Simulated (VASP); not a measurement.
# HfS₂: layer in an electric field

HfS₂, sheet, 3 atoms in the cell. SCAN; PAW potentials S, Hf_pv (PBE set).

Crystal: single layer, 1T (octahedral); Vacuum (Å): 10; k-point spacing in the plane (1/Å): 0.25; In-plane mesh in multiples of three: yes; Starting cell: layer relaxed first with the same functional; Layers: 1; Field step (eV/Å): 0.1.

## Input

INCAR.step1:
```
PREC     = Accurate       # precision mode
ENCUT    = 340            # plane-wave cutoff, eV
EDIFF    = 1E-7           # SCF threshold, eV
ISMEAR   = 0              # smearing method
SIGMA    = 0.02           # smearing width, eV
LREAL    = F              # projectors in reciprocal space
LASPH    = T              # aspherical terms in the spheres
ALGO     = Normal         # electronic algorithm
NELM     = 150            # most SCF steps
LWAVE    = F              # write WAVECAR
LCHARG   = F              # write CHGCAR
METAGGA  = SCAN           # meta-GGA
LMIXTAU  = T            
KPAR     = 4            
LDIPOL   = T            
IDIPOL   = 3            
DIPOL    = 0.5 0.5 0.5  
AMIN     = 0.01         
EFIELD   = -0.4          
```

INCAR.step2, as INCAR.step1 but for:
```
- EFIELD = -0.4
+ EFIELD = -0.2
```

INCAR.step3 changes the same tag again: EFIELD = -0.1.

INCAR.step4, as INCAR.step3 but for:
```
- EFIELD = -0.1
```

INCAR.step5 to INCAR.step7 change the same tag again: EFIELD = 0.1, 0.2, 0.4.

KPOINTS:
```
Automatic mesh
0
Gamma
  9 9 1
  0 0 0
```

POSCAR:
```
HfS2
1.0
    3.6270450903      0.0000000000      0.0000000000
   -1.8135225452      3.1411131889      0.0000000000
    0.0000000000      0.0000000000     12.8471077357
S Hf
2 1
Direct
    0.0000000000      1.0000000000      0.3891926574
    0.3333333334      0.6666666666      0.6108073426
    0.6666666667      0.3333333333      0.4999999853
```

Commands (each step's output is kept before the next begins):
```
cat potpaw_PBE.64/S/POTCAR potpaw_PBE.64/Hf_pv/POTCAR > POTCAR
cp INCAR.step1 INCAR
mpirun -np 4 vasp_std > vasp.out
rm WAVECAR CHG
cp INCAR.step2 INCAR
mpirun -np 4 vasp_std > vasp.out
rm WAVECAR CHG
cp INCAR.step3 INCAR
mpirun -np 4 vasp_std > vasp.out
rm WAVECAR CHG
cp INCAR.step4 INCAR
mpirun -np 4 vasp_std > vasp.out
rm WAVECAR CHG
cp INCAR.step5 INCAR
mpirun -np 4 vasp_std > vasp.out
rm WAVECAR CHG
cp INCAR.step6 INCAR
mpirun -np 4 vasp_std > vasp.out
rm WAVECAR CHG
cp INCAR.step7 INCAR
mpirun -np 4 vasp_std > vasp.out
```

## Result

- Polarisability along the normal (Å³ per cell): 4.16
- 4 pi alpha over area (Å): 4.59

Field series:

| EFIELD (eV/Å) | dipole along z (e Å, as printed) | gap on the mesh (eV) |
|---|---|---|
| -0.400 | -0.1157 | 1.659 |
| -0.200 | -0.0578 | 1.659 |
| -0.100 | -0.0289 | 1.659 |
| 0.000 | 0.0000 | 1.659 |
| 0.100 | 0.0289 | 1.659 |
| 0.200 | 0.0578 | 1.659 |
| 0.400 | 0.1157 | 1.659 |

Limits: In strong fields electrons can gather in the vacuum; the last points may hold such a state; the ions are held, so this is the electronic part of the response.

VASP 6.6.1 took 233 s on 4 cores (Intel Xeon Platinum 8488C (Sapphire Rapids)), a shared host.
